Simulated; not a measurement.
## Two states of AgHg5B2O7

```xyz
15
Lattice="5.7054 3.7138 0.0016 5.7054 -3.7137 0.0003 2.1523 -0.0010 -5.4013" Properties=species:S:1:pos:R:3 pbc="T T T"
Ag    3.4626    0.0538   -5.0217
Hg   10.2143    0.1638   -0.2364
Hg    8.0037   -1.8925   -2.1711
Hg    5.6916   -1.9142   -3.0622
Hg    5.7164    1.7785   -3.1919
Hg    7.9358    1.9110   -2.2217
B     9.3965    0.0155   -5.0655
B     4.3105   -0.0628   -0.6369
O     5.3814    0.1113   -4.8317
O     8.0405   -0.1826   -0.6448
O     4.1611    1.2295   -1.3606
O     9.4418    1.0862   -3.8218
O     9.5293   -1.1422   -3.8610
O     4.1725   -1.2289   -1.5636
O     7.7212   -0.0488   -5.3129
```

Level: PBE; 420 eV; 3×3×4 (shifted by 0.5, 0.5, 0 steps) mesh; fermi-dirac occupations (width 0.0336 eV); the program, fixed geometry. The cell carries a charge of +1 e on a uniform background.

State A: no moments (no spin polarisation). State B: O12 up, O13 up (collinear spin).

Problem. Which state is lower, and how do they differ?

Solution. State B is lower by 5.7 meV an atom at zero smearing. So small a gap isn't resolved on this mesh where a state is a metal.

```tsv
state	free energy (meV/atom)	largest moment in a small sphere (μB)	net moment (μB/cell)	gap on mesh (eV)	pressure (GPa)	largest force (eV/Å)
A	5.4	0.00	0.00	metal	n/a	8.47
B	0.0	0.39	1.80	metal	n/a	8.16
```

Origin: a cell with a point defect, so it need not be a known compound. Caveats: the k mesh is coarse if the cell is a metal; atoms or cell far from equilibrium; charged cell with a uniform background.

Of two timed runs behind this (inputs of 15 atoms), the shorter needed 21 s of wall time and the longer 60 s, on 2 threads (processor not recorded). The program was a development build.
